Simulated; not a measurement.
Ge, fcc: geometry optimisation

The calculation used DFT, PBE, plane waves (420 eV) with PAW, scalar-relativistic.

k-point mesh 13×13×13, Fermi-Dirac smearing 0.1 eV, no spin polarisation. Cell and atoms relax.

Starting structure:

```xyz
1
Lattice="0.0000 2.1267 2.1267 2.1267 0.0000 2.1267 2.1267 2.1267 0.0000" Properties=species:S:1:pos:R:3 pbc="T T T"
Ge    0.0000    0.0000    0.0000
```

Question: The pressure at the start is 1.0 GPa. By how much does the volume change?

Answer: From 19.24 to 19.56 Å³ per atom, 1.7 %. The final cell has a = 4.277 Å.

Question: How much energy does the relaxation gain?

Answer: 1.0 meV per atom.

Path of the relaxation (the plane waves are chosen anew near the end, which can shift the energy a little):

| step | E − E(final) (meV/atom) | V (Å³/atom) | P (GPa) | max force (eV/Å) |
| --- | --- | --- | --- | --- |
| 0 | 1.00 | 19.238 | 1.03 | 0.000 |
| 1 | 0.12 | 19.630 | -0.22 | 0.000 |
| 2 | 0.05 | 19.560 | -0.01 | 0.000 |
| 3 | 0.00 | 19.560 | -0.01 | 0.000 |

The PBE relaxation behind this took 7.5 s of wall time on one thread of Intel Xeon Platinum 8259CL (Skylake/Cascade Lake). The command was `dft run input.yaml --threads 1 --pin off --max-ram 3584MiB --backend cpu --events-out ev --progress --plain --runs-dir out`. The host was shared, so the time is rough. The program was a development build.
